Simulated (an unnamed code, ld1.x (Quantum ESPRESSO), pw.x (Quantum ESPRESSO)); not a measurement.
**Sm: does the PAW potential hold in the solid?**

- Element: Sm (Z = 62)
- Generator: ld1.x (Quantum ESPRESSO) 7.5
- Type: PAW
- Functional: PBE
- Relativity: scalar-relativistic
- Frozen core: [Kr] 4d10
- Valence charge: 16
- Reference configuration: 4f6 5s2 5p6 5d0 6s2 6p0
- Partial waves: 5s (bound): rcut 2.20, rcutus 2.90 bohr; 6s (bound): rcut 2.20, rcutus 2.90 bohr; 5p (bound): rcut 2.20, rcutus 2.75 bohr; 6p (bound, empty): rcut 2.20, rcutus 2.75 bohr; 5d (bound, empty): rcut 3.00, rcutus 4.10 bohr; 5d channel at 1.7 Ry: rcut 3.00, rcutus 4.10 bohr; 4f (bound): rcut 1.40, rcutus 2.10 bohr; 4f channel at 1.45 Ry: rcut 1.40, rcutus 2.10 bohr
- Local potential: all-electron potential smoothed inside 3.40 bohr (lloc = -1)
- Core correction: Bessel-smoothed model core inside 1.05 bohr
- Augmentation charge: PSQ, radius 1.15 bohr

Atomic tests: cutoffs needed: 30 Ry and 45 Ry (the cutoffs (Ry, on a coarse ladder) from which the occupation-weighted sum of valence levels, in a spherical-Bessel basis at the reference potential, stays within 10 and 1 mRy of its value at 400 Ry); ghost test: no extra level below or beside the all-electron valence levels (s, p, d, f tested) (spherical-Bessel basis up to 400 Ry, 20 bohr box); configuration tests: test run stopped at test 2 of 7 (negative rho).

Crystal test: sc Sm in pw.x 7.5, no spin, 12³ k-points, Fermi–Dirac smearing 0.01 Ry, cutoffs 55/700 Ry. The lattice is a test structure that the element need not adopt, and mesh and smearing are coarse. Spin polarisation and strong correlation are left out, which matters for this element.

pw.x input:

```
&control
  calculation='scf', prefix='x', pseudo_dir='./', outdir='./tmp', tstress=.true., disk_io='none'
/
&system
  ibrav=0, nat=1, ntyp=1, ecutwfc=55, ecutrho=700, nbnd=16,
  occupations='smearing', smearing='fd', degauss=0.01
/
&electrons
  conv_thr=1e-09, mixing_beta=0.4, electron_maxstep=70
/
ATOMIC_SPECIES
Sm 1.0 Sm.UPF
CELL_PARAMETERS angstrom
  2.62229351 0.00000000 0.00000000
  0.00000000 2.62229351 0.00000000
  0.00000000 0.00000000 2.62229351
ATOMIC_POSITIONS crystal
Sm 0.0000 0.0000 0.0000
K_POINTS automatic
12 12 12 0 0 0
```

```bash
pw.x < Sm.scf.in > Sm.scf.out
```

How does the run end?

Failed: no self-consistency to 1e-9 Ry within 70 iterations. The largest radius (4.10 bohr) exceeds half the bond length (2.48 bohr), so the spheres overlap, which is one possible source of error among others. Atomic configuration tests: test run stopped at test 2 of 7 (negative rho). The log shows:

```
     scf convergence threshold =      1.0E-09
     Exchange-correlation= SLA  PW   PBX  PBC
     number of k points=    84  Fermi-Dirac smearing, width (Ry)=  0.0100
     iteration #  1     ecut=    55.00 Ry     beta= 0.40
     negative rho (up, down):  1.475E-01 0.000E+00
     total energy              =    -601.83252634 Ry
     estimated scf accuracy    <       6.44748610 Ry
     iteration #  2     ecut=    55.00 Ry     beta= 0.40
     negative rho (up, down):  4.332E-01 0.000E+00
     total energy              =    -604.47181414 Ry
     estimated scf accuracy    <      23.44287541 Ry
     iteration #  3     ecut=    55.00 Ry     beta= 0.40
     negative rho (up, down):  5.958E+00 0.000E+00
     total energy              =    -592.33810518 Ry
     estimated scf accuracy    <    1070.99498788 Ry
     iteration #  4     ecut=    55.00 Ry     beta= 0.40
     negative rho (up, down):  1.376E+01 0.000E+00
     total energy              =    -547.84999598 Ry
     estimated scf accuracy    <    4804.69351857 Ry
     [... 62 iterations left out ...]
     iteration # 67     ecut=    55.00 Ry     beta= 0.40
     negative rho (up, down):  3.821E+01 0.000E+00
     total energy              =    -591.90407378 Ry
     estimated scf accuracy    <    5784.95158534 Ry
     iteration # 68     ecut=    55.00 Ry     beta= 0.40
     negative rho (up, down):  1.483E+01 0.000E+00
     total energy              =    -599.72789484 Ry
     estimated scf accuracy    <      82.12761634 Ry
     iteration # 69     ecut=    55.00 Ry     beta= 0.40
     negative rho (up, down):  3.403E+01 0.000E+00
     total energy              =    -607.61942579 Ry
     estimated scf accuracy    <    3509.69092248 Ry
     iteration # 70     ecut=    55.00 Ry     beta= 0.40
     negative rho (up, down):  5.103E+01 0.000E+00
     total energy              =    -587.55557362 Ry
     estimated scf accuracy    <    5239.54039059 Ry
     convergence NOT achieved after  70 iterations: stopping
     Message from routine punch:
     Nothing written, as per user request (disk_io='none')
```
